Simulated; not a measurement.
Stability of a relaxed cell of Mo2Se

Atoms and cell were relaxed at zero pressure (-35.5 % in volume from the start). The relaxed cell:

```
Mo Se
1.0
     0.00000    2.94646    2.94646
     2.94646    0.00000    2.94646
     2.94646    2.94646    0.00000
Mo Se
2 1
Cartesian
  1.4732 1.4732 1.4732
  4.4197 4.4197 4.4197
  0.0000 0.0000 0.0000
```

Space group Fm-3m (No. 225); conventional cell a = 5.893 Å, b = 5.893 Å, c = 5.893 Å, α = 90.00°, β = 90.00°, γ = 90.00°.

Method: r2SCAN, PAW datasets, plane waves to 500 eV, 9×9×9 Γ-centred mesh, fermi-dirac occupations of width 0.100 eV. Spin: none; no U, no spin-orbit coupling.

Where does it lie against the elements?

0.715 eV an atom at 0 K against the elements' lowest computed crystals and the free molecules of gases, with no empirical correction.

Does it lie on the convex hull?

Among the phases that we computed and relaxed alike, the lowest mixture with other formulas is 50 % Mo + 50 % MoSe2 (shares of atoms). The cell lies 1090 meV an atom above it, so it would gain by splitting into them.

The start was: a known structure type with other elements put in, at an estimated volume. An invented cell need not be a known compound.

Caveats: differences under 20 meV an atom lie within the error of meshes and cutoff; no moments were allowed, so a magnetic state may lie lower; the relaxation keeps the start's symmetry, so a distorted cell may lie lower.

The run behind this (3 atoms in its input) took 49 s of wall time on 2 threads of Arm Neoverse V2, with a peak memory of 0.62 GiB. Command: `dft run input.yaml --threads 2 --pin off --max-ram 3584MiB --backend cpu --events-out ev --progress --plain --runs-dir out`. The host was shared with other jobs. The program was a development build.
